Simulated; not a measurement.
**Beta-gallia Al2O3, cell of 10 atoms**

Aim: the perfect cell at several levels of theory (PBEsol, HSE06 and r²SCAN), as the reference that defects and stacks are counted from.

All numbers are computed with an electronic-structure code (PAW, plane waves).

### 1 Starting point

10 atoms (4 Al, 6 O); a = 6.084 Å, b = 6.084 Å, c = 5.635 Å, α = 103.65°, β = 103.65°, γ = 27.76°.

The runs, in order: (2) PBEsol single point at a 8×8×5 mesh, on 1 × NVIDIA GB300 Max-Q with 8 threads of Arm Neoverse-V2; (3) HSE06 single point at a 8×8×5 mesh, on 1 × NVIDIA GB300 Max-Q with 8 threads of Arm Neoverse-V2; (4) r²SCAN single point at a 8×8×5 mesh, on 1 × NVIDIA GB300 Max-Q with 8 threads of Arm Neoverse-V2.

Structure file:

```
CELL_PARAMETERS angstrom
5.90626 -1.45958 -0.01495
5.90626 1.45958 -0.01495
-1.35581 0.00000 5.46953
ATOMIC_POSITIONS crystal
Al 0.09084 0.09084 0.79632
Al 0.90916 0.90916 0.20368
Al 0.65801 0.65801 0.31742
Al 0.34199 0.34199 0.68258
O 0.16168 0.16168 0.10970
O 0.83832 0.83832 0.89030
O 0.17325 0.17325 0.56587
O 0.82675 0.82675 0.43413
O 0.49505 0.49505 0.25682
O 0.50495 0.50495 0.74318
```

### 2 PBEsol single point

The input, in.yaml:

```yaml
crystal:
  lattice:
    - [5.906259, -1.459577, -0.014949]
    - [5.906259, 1.459577, -0.014949]
    - [-1.355808, 0.000000, 5.469528]
  atoms:
    - { symbol: Al, position: [0.090838, 0.090838, 0.796317] }
    - { symbol: Al, position: [0.909163, 0.909163, 0.203683] }
    - { symbol: Al, position: [0.658014, 0.658014, 0.317421] }
    - { symbol: Al, position: [0.341986, 0.341986, 0.682579] }
    - { symbol: O, position: [0.161680, 0.161680, 0.109704] }
    - { symbol: O, position: [0.838320, 0.838320, 0.890296] }
    - { symbol: O, position: [0.173247, 0.173247, 0.565867] }
    - { symbol: O, position: [0.826753, 0.826753, 0.434133] }
    - { symbol: O, position: [0.495052, 0.495052, 0.256820] }
    - { symbol: O, position: [0.504949, 0.504949, 0.743180] }
kpoints:
  mp_grid: { grid: [8, 8, 5] }
  band_path: { path: [VBM, CBM], npoints: 2 }
hamiltonian:
  xc: pbesol
scf:
  occupations: { method: fermi_dirac, width: 0.01 }
output:
  forces: true
  eigenvalues: true
  stress: true
  populations: true
```

Run with:

```bash
$ dft run in.yaml --threads 8 --pin off --max-ram 118750MiB --runs-dir r --events-out ev --progress --plain --backend cuda --devices 0,
```

The log of this run was not kept. Its report gave:

```csv
item,value
plane waves,1843
k points,93
bands,34
electrons,48
SCF iterations,7
free energy (eV),-5478.4721
E at zero smearing (eV),-5478.4721
Fermi energy (eV),9.012
largest force (eV/Å),0.002 on atom 5
pressure (GPa),0.00
```

It took 4 s on 1 × NVIDIA GB300 Max-Q with 8 threads of Arm Neoverse-V2, shared host; peak host memory 1.7 GiB.

At a 8×8×5 mesh the filled levels end at 6.722 eV and the empty ones begin at 11.287 eV, a spacing of 4.56 eV.

Between the zone's band edges, which the band path joins, the gap is 4.543 eV.

### 3 HSE06 single point

in.yaml, as its differences from that of step 2:

```diff
@@ -20,3 +20,3 @@
 hamiltonian:
-  xc: pbesol
+  xc: hse06
 scf:
@@ -26,3 +26,2 @@
   eigenvalues: true
-  stress: true
   populations: true
```

Run with:

```bash
$ dft run in.yaml --threads 8 --pin off --max-ram 118750MiB --runs-dir r --events-out ev --progress --plain --backend cuda --devices 0,
```

The log of this run was not kept. Its report gave:

```csv
item,value
plane waves,1843
k points,93
bands,34
electrons,48
SCF iterations,13
outer exchange loops,2
free energy (eV),-5570.7834
E at zero smearing (eV),-5570.7834
Fermi energy (eV),8.785
largest force (eV/Å),0.153 on atom 5
```

It took 13 min on 1 × NVIDIA GB300 Max-Q with 8 threads of Arm Neoverse-V2, shared host; peak host memory 4.8 GiB.

Top filled level 5.523 eV, lowest empty level 12.033 eV: 6.51 eV apart at a 8×8×5 mesh.

Between the zone's band edges, which the band path joins, the gap is 6.487 eV.

### 4 Single point with r²SCAN

in.yaml, as its differences from that of step 3:

```diff
@@ -20,3 +20,3 @@
 hamiltonian:
-  xc: hse06
+  xc: r2scan
 scf:
```

Run with:

```bash
$ dft run in.yaml --threads 8 --pin off --max-ram 118750MiB --runs-dir r --events-out ev --progress --plain --backend cuda --devices 0,
```

Only the run's report was kept, not its log:

```csv
item,value
plane waves,2399
k points,93
bands,34
electrons,48
SCF iterations,7
free energy (eV),-5590.4192
E at zero smearing (eV),-5590.4192
Fermi energy (eV),9.178
largest force (eV/Å),0.138 on atom 5
```

It took 4.9 s on 1 × NVIDIA GB300 Max-Q with 8 threads of Arm Neoverse-V2, shared host; peak host memory 1.8 GiB.

Top filled level 6.423 eV, lowest empty level 11.919 eV: 5.50 eV apart at a 8×8×5 mesh.

Between the zone's band edges, which the band path joins, the gap is 5.474 eV.

### 5 Summary of results

| level | time | top filled to lowest empty (eV) | gap over the zone (eV) | energy (eV/atom) | pressure (GPa) |
| --- | --- | --- | --- | --- | --- |
| PBEsol | 4 s (GPU) | 4.56 | 4.54 | -547.8472 | 0.00 |
| HSE06 | 13 min (GPU) | 6.51 | 6.49 | -557.0783 | - |
| r²SCAN | 4.9 s (GPU) | 5.50 | 5.47 | -559.0419 | - |

At the same k points, PBEsol gives a spacing 1.95 eV smaller and r²SCAN gives a spacing 1.01 eV smaller than the 6.51 eV of HSE06. The price of HSE06 is about 190 times the time of PBEsol here.
